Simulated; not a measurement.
The numbers come from plane-wave PAW DFT: BLYP, no spin polarisation, 420 eV, 5×8×6 Γ-centred k points, fermi-dirac occupations (width 0.0249 eV). Nothing was relaxed.

Computed maps in the lattice plane spanned by a (left to right, 7.26 Å, 22 points from zero) and c (bottom to top, 5.58 Å, 17 points from zero), 90° apart, at height 0.250 along b. The fields are smooth PAW ones with compensation charges, not the true ones near nuclei.

Valence density. Digits on a logarithmic scale: 0 up to 0.03 e/Å³, each further digit a factor of 1.6, 9 from 1.3 e/Å³ up:
```
3456765457999995321112
4444443358999996422223
6665432358999996322245
9996432246999975322358
9999532234688754323479
9999642223455544333589
9999632112234455544589
9998532111234688865569
8875421111236999986556
5554432111247999997544
4445543211247999997433
3467876422246999996433
4689998532235799975322
4799999743334566643212
4799999744444444332112
4699999654566653221112
3579997556899964321112
```

ELF. Ten even steps from '0' (0.05) to '9' (0.85):
```
0112221112577641100000
1111110013699752100001
2211100013688742100011
4542100012466531000113
7764110001233211000125
9975210000111111000136
8974210000001111111136
6653110000011234321124
3321100000012466641112
1111000000013653552111
1111111000013642463111
1123332100012565652100
1146664210011355431000
1365355211111122110000
1364246311111111100000
1255565211122111000000
1135553111345421000000
```

Task: The cell is AgPd. Which atoms lie within 0.2 Å of this plane, and where (fractions of a and c)?

Result: Ag at (0.03, 0.63), Ag at (0.53, 0.87), Pd at (0.18, 0.13), Pd at (0.68, 0.37). The whole cell:
```
Ag Pd
1.0
     7.25700    0.00000    0.00000
     0.00000    4.17632    0.00000
     0.00000    0.00000    5.57541
Ag Pd
4 4
Direct
  0.03300 0.25000 0.63100
  0.46700 0.75000 0.13100
  0.53300 0.25000 0.86900
  0.96700 0.75000 0.36900
  0.18000 0.25000 0.12900
  0.32000 0.75000 0.62900
  0.68000 0.25000 0.37100
  0.82000 0.75000 0.87100
```

Origin: a known structure type with other elements, at an estimated volume, so it need not be a known compound. Caveats: atoms or cell far from equilibrium.

Run time: the run behind this (8 atoms in its input) took 45 s of wall time on 2 threads (processor not recorded). The program was a development build.
